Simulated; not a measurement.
# ThS, settings compared

Launch command:

```bash
dft run input.yaml --threads 1 --pin off --max-ram 2560MiB --backend cpu --events-out ev --progress --plain --runs-dir out
```

The input file (plane waves):

```yaml
crystal:
  lattice:
    - [0.0, 2.85302, 2.85302]
    - [2.85302, 0.0, 2.85302]
    - [2.85302, 2.85302, 0.0]
  atoms:
    - { symbol: Th, position: [0.0, 0.0, 0.0] }
    - { symbol: S, position: [0.5, 0.5, 0.5] }
  symmetry: { tolerance: 0.0003 }
kpoints:
  mp_grid: { grid: [6, 6, 6], shift: [0, 0, 0] }
magnetization:
  spin_polarized: false
scf:
  occupations: { method: fermi_dirac }
hamiltonian:
  pseudopotentials: { kind: paw }
  xc: pbesol
basis:
  ecutwfc: 420
output:
  forces: true
  stress: true
  eigenvalues: true
```

Origin of the cell: a known structure type with other elements, at an estimated volume, so it need not be a known compound.

The smearing width isn't typed, so it takes its default of 0.1 eV.

Output of this run (shortened):

```
SCF iter   1: F=—  HF=-13944.909902 eV  Δρ=3.52e-3  dr2=6.97e-3
SCF iter   2: F=—  HF=-13944.908037 eV  Δρ=1.81e-3  dr2=1.28e-3
SCF iter   3: F=—  HF=-13944.908012 eV  Δρ=3.55e-4  dr2=4.22e-5
SCF iter   4: F=—  HF=-13944.908031 eV  Δρ=8.11e-5  dr2=2.81e-6
SCF iter   5: F=—  HF=-13944.908031 eV  Δρ=2.08e-5  dr2=1.62e-7
SCF iter   6: F=-13944.908031 eV  HF=-13944.908031 eV  Δρ=3.78e-6  dr2=6.52e-9
SCF 1 converged in 6 iterations: F = -13944.908031 eV  dr2 = 6.52e-9
SCF converged after 6 iterations
Free energy (F): -13944.908031 eV
Harris-Foulkes:  -13944.908031 eV  (|F-HF|=1.62e-10)
Internal energy: -13944.839705 eV  (E = F + TS)
E sigma→0 (E₀):  -13944.873868 eV
Entropy (-TS):   -0.068326 eV (-34.163 meV/atom)
Fermi energy:    14.684956 eV
--- Per-component energies (eV) ---
  E_band       = 18.428223
  E_kinetic    = 336.671200
  E_local      = -391.625308  (includes V_loc(G=0)·N_el)
  E_nonlocal   = 189.832644
  E_hartree    = 102.521866
  E_xc         = -483.875968
  E_vxc        = -267.676259  (∫ρ·V_xc dr)
  E_paw        = -12459.237686  (= ΣΔE_a)
  E_vpaw       = -53.818622  (= ΣTr[D̂ρ^β])
  E_aug_tail   = 0.000001  (compensation charges beyond the density's cutoff)
  E_ewald      = -1239.325732
  E_core_change = 0.199278  (= ΣΔE_core)
  E_smearing   = -0.068326  (= −TS)
  Σ components = -13944.908031   (vs F -13944.908031, Δ=0.00e0)
--- Forces (eV/Å), atoms counted from 1 ---
  atom   1  Th     0.000000     0.000000     0.000000
  atom   2  S      0.000000     0.000000     0.000000
  max |Σ_I F_I| component: 0.0 eV/Å
--- Stress (GPa, compression-positive) ---
       -3.017265       0.000000      -0.000000
        0.000000      -3.017265       0.000000
        0.000000      -0.000000      -3.017265
  P = ⅓ Tr σ = -3.0173 GPa (-30.173 kbar)
```

The same input was run again with these changes:

1. `scf.occupations.method` fermi_dirac → methfessel_paxton; `scf.occupations.width` default → 0.2
2. `scf.eigensolver.kind` default → davidson; `hamiltonian.hubbard` default → { sites: [{ species: Th, l: f, u_eff: 3.0 }], double_counting: amf }; `scf.mixing.preconditioner` default → kerker_dos
3. `basis.ecutwfc` 420 → "700 eV"
4. `basis.ecutrho_ratio` default → 9; `scf.mixing.preconditioner` default → kerker_dos; `kpoints.mp_grid.shift` [0, 0, 0] → [0.5, 0.5, 0.5]

```tsv
run	end	SCF iterations	P (GPa)	max force component (eV/Å)	moment (μB)	ΔE(σ→0) (meV/atom)
base	converged	6	-3.02	0.000	–	0
1	converged	6	-3.05	0.000	–	4.00
2	converged	8	-3.03	0.000	–	–
3	converged	6	-3.03	0.000	–	-1.05
4	converged	6	-3.39	0.000	–	-29.61
```

Energies are compared only where functional, datasets, charge and starting cell are the same.

Not properties of the system: run 1 (too coarse or loose: `scf.occupations.width` = 0.2).

Caveats of the base run: no spin-orbit coupling, though heavy elements are present; the k mesh is coarse if the cell is a metal.

Run 1: wide smearing.
Run 4: the k mesh keeps only part of the crystal's symmetry.

Time of the base run: 1.6 s on 1 thread of AMD EPYC 7R43 64-Core Processor (Zen 3) (shared host), peak memory 0.36 GiB, from the program's own first density.
